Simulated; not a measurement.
Method: DFT PBE, scalar-relativistic, plane waves, PAW. Settings: cutoff 420 eV, Γ-centred meshes spaced at most about 0.3 Å⁻¹, and about 0.25 Å⁻¹ or finer for metals (2π included), Gaussian smearing. No spin polarisation in the final relaxations.

These are static total energies at zero pressure.

Two relaxed structures of Cd3Te:

A.

```
Cd Te
1.0
     5.99833    0.00000    0.00000
     0.00000    5.99833    0.00000
     0.00000    0.00000    5.99833
Cd Te
6 2
Direct
  0.00000 0.50000 0.25000
  0.00000 0.50000 0.75000
  0.25000 0.00000 0.50000
  0.75000 0.00000 0.50000
  0.50000 0.75000 0.00000
  0.50000 0.25000 0.00000
  0.00000 0.00000 0.00000
  0.50000 0.50000 0.50000
```

B.

```
Cd Te
1.0
     2.12820   -2.71137    0.00000
     2.12820    2.71137    0.00000
     0.00000    0.00000    9.03221
Cd Te
3 1
Direct
  0.50000 0.50000 0.73518
  0.00000 0.00000 0.50000
  0.50000 0.50000 0.26482
  0.00000 0.00000 0.00000
```

Question: Which is lower in energy, and by how much?

Answer: B is lower, by 41 meV/atom. A has the A15 type, space group Pm-3n (No. 223), 27.0 Å³/atom and no gap on its mesh; B has space group Cmmm (No. 65), 26.1 Å³/atom and no gap. Counting Cd atoms around Te (those within 1.25 times the shortest such distance or 1.15 times the sum of covalent radii, 1.27 where that leaves under three; a plus sign parts nearer from farther groups; the shortest distance is added where it exceeds 1.18 times the sum of covalent radii), A has Te 12 from 3.4 Å and B has Te 4+4. The denser one is the lower, and pressure would at first widen the difference. Even the lower one lies +0.06 eV/atom against the reference forms of the elements (uncorrected), so neither is stable at this level. In A, around Cd lie 2 Cd at 3.00 Å, 4 Te at 3.35 Å and 8 Cd at 3.67 Å; Te is surrounded by 12 Cd at 3.35 Å. In B, Cd on a site of symmetry mm2 is surrounded by 2 Cd at 3.01 Å, 2 Te at 3.20 Å, 6 Cd at 3.44–3.45 Å and 2 Te at 3.62 Å; around Cd on a site of symmetry mmm lie 4 Cd at 3.01 Å and 8 Cd at 3.44–3.45 Å; Te is surrounded by 4 Cd at 3.20 Å, 4 Te at 3.45 Å and 4 Cd at 3.62 Å. Both come from invented guesses. A third cell relaxed alike, in Im-3m, lies 16 meV/atom below the lower of the two.

These runs have no spin–orbit coupling, which can matter for Te. Cells relaxed within their symmetry can be saddle points.

The 41 meV/atom preference for B is an ordering between two unfavourable packings, and the Im-3m cell undercuts both. Cadmium normally gives up its two s electrons and tellurium needs two to fill its p shell, so the octet is satisfied at CdTe. In Cd3Te the surplus electrons have to occupy mainly Cd s–p states, in keeping with the absence of a gap in either structure. The shortest Cd–Te contacts, 3.20 Å in B and 3.35 Å in A, are well beyond a normal Cd–Te bond, so neither cell recovers the strong polar covalent bonding of tetrahedral CdTe. B probably gains from its closer Cd–Te contacts and from the additional short Cd–Cd contacts at one of its Cd sites, though total energies alone can't separate these contributions.

The positive energy against the elements understates the instability: because CdTe is a strongly bound compound, the relevant decomposition is into CdTe and Cd metal, which lies lower still. The Im-3m cell doesn't escape this either, since its advantage is too small to bring it below the elements.

Run times: 3 of the runs behind this (PBE cell relaxation; inputs of 4 to 8 atoms) needed 34 s to 17 min of wall time each, on one thread of Arm Neoverse V2. Launch command: `dft run input.yaml --threads 1 --pin off --max-ram 2560MiB --backend cpu --events-out ev --progress --plain --runs-dir out`. The hosts were shared, and the program was a development build.
